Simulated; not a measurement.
**Calculated electric field gradients for Si2N2O**

The cell is a refined structure from the COD whose atoms were relaxed with PBE, the cell held.

```xyz
10
Lattice="4.4345 -2.7465 0.0000 4.4345 2.7465 0.0000 0.0000 0.0000 4.8490" Properties=species:S:1:pos:R:3 pbc="T T T"
Si    1.5586    0.8396    1.3394
Si    7.3104   -0.8396    3.7639
Si    7.3104    0.8396    1.3394
Si    1.5586   -0.8396    3.7639
N     1.8990    0.6888    3.0231
N     6.9700   -0.6888    0.5986
N     6.9700    0.6888    3.0231
N     1.8990   -0.6888    0.5986
O     4.4345   -1.5135    1.0508
O     4.4345    1.5135    3.4753
```

Atom numbers follow the list; atoms alike are taken as one site, whose name carries the number of the first.

The numbers come from a DFT calculation (r2SCAN, plane waves and PAW, scalar-relativistic, 500 eV cutoff, Γ-centred 7×7×6 k-points, Fermi–Dirac smearing 0.02 eV).

C_Q = eQV_zz/h, which is 24.18 MHz for Q = 1 b and V_zz = 10²¹ V/m²; η = (V_xx − V_yy)/V_zz. Directions are in the Cartesian axes of the cell vectors above, for the atom listed; none is given where the gradient is under 0.02 or η is above 0.95.

```json
{"site": "Si", "first atom": "1", "first shell": "1 O at 1.63 Å, 3 N at 1.72–1.73 Å", "V_zz (10²¹ V/m²)": "-0.73", "η": "0.69", "direction of V_zz (x, y, z)": "-0.18 -0.48 0.86"}
{"site": "N", "first atom": "5", "first shell": "3 Si at 1.72–1.73 Å", "V_zz (10²¹ V/m²)": "-4.72", "η": "0.04", "direction of V_zz (x, y, z)": "0.87 -0.42 -0.27"}
{"site": "O", "first atom": "9", "first shell": "2 Si at 1.63 Å, angle 145°", "V_zz (10²¹ V/m²)": "8.74", "η": "0.10", "direction of V_zz (x, y, z)": "1.00 0.00 0.00"}
```

At N V_zz stands upright on the plane through its three neighbours (within 2°). At O V_zz runs parallel to the line that joins its two neighbours (within 1°).

The largest force is 0.3 eV/Å, so the atoms aren't at the calculated equilibrium and relaxing them would move these values.

The run behind this (10 atoms in its input) took 16 s on 4 threads of Intel Xeon Platinum 8488C (Sapphire Rapids), with a peak memory of 0.78 GiB. Command: `dft run input.yaml --threads 4 --pin off --max-ram 8192MiB --backend cpu --events-out ev --progress --plain --runs-dir out`. The host was shared, and the program was a development build.
